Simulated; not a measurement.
# Structure relaxation of Sn3Ru

Computed with an electronic-structure code, DFT PBE, scalar-relativistic, plane waves, PAW. Cutoff 420 eV, Γ-centred k mesh, Gaussian smearing, no spin polarisation in the final step.

The start puts Sn3Ru on the BiF3 (D0_3) structure type (Fm-3m, No. 225), with Ru in place of Bi, Sn in place of F, at a guessed volume.

```
CELL_PARAMETERS angstrom
0.00000 3.72007 3.72007
3.72007 0.00000 3.72007
3.72007 3.72007 0.00000
ATOMIC_POSITIONS crystal
Sn 0.50000 0.50000 0.50000
Sn 0.25000 0.25000 0.25000
Sn 0.75000 0.75000 0.75000
Ru 0.00000 0.00000 0.00000
```

Cell and atoms relax at zero pressure; the relaxation can't lower the symmetry of the start. After a coarse first stage the cell is made exact in the group found at 0.06 Å.

Energies over the elements count from the elements' standard structures at the same level, with no empirical corrections.

**Question.** Which crystal results?

**Answer.** It keeps Fm-3m (No. 225). The result has the BiF3 (D0_3) structure. Conventional cell: a = 7.028 Å. Sn on Wyckoff site b (1 atom of the primitive cell) is coordinated by 8 Sn at 3.04 Å and 6 Ru at 3.51 Å; Sn on Wyckoff site c (2 atoms of the primitive cell) has 4 Ru at 3.04 Å, 4 Sn at 3.04 Å and 6 Sn at 3.51 Å; Ru is coordinated by 8 Sn at 3.04 Å and 6 Sn at 3.51 Å.

```xyz
4
Lattice="0.0000 3.5142 3.5142 3.5142 0.0000 3.5142 3.5142 3.5142 0.0000" Properties=species:S:1:pos:R:3 pbc="T T T"
Sn    3.5142    3.5142    3.5142
Sn    1.7571    1.7571    1.7571
Sn    5.2713    5.2713    5.2713
Ru    0.0000    0.0000    0.0000
```

**Question.** What are its volume, energy, density and gap?

**Answer.** The volume per atom is 21.70 Å³, the density is 8.75 g/cm³ and the energy over the elements is 0.37 eV/atom. The gap on the 12×12×12 mesh is 0 eV (a metal).

The final run used a 12×12×12 mesh on its 4-atom cell and 0.10 eV smearing. The k mesh leaves about 4 meV/atom of noise in metals. Symmetry constrained the relaxation, so the result can be a saddle point. The steps took of the order of 2.1 core-minutes in all.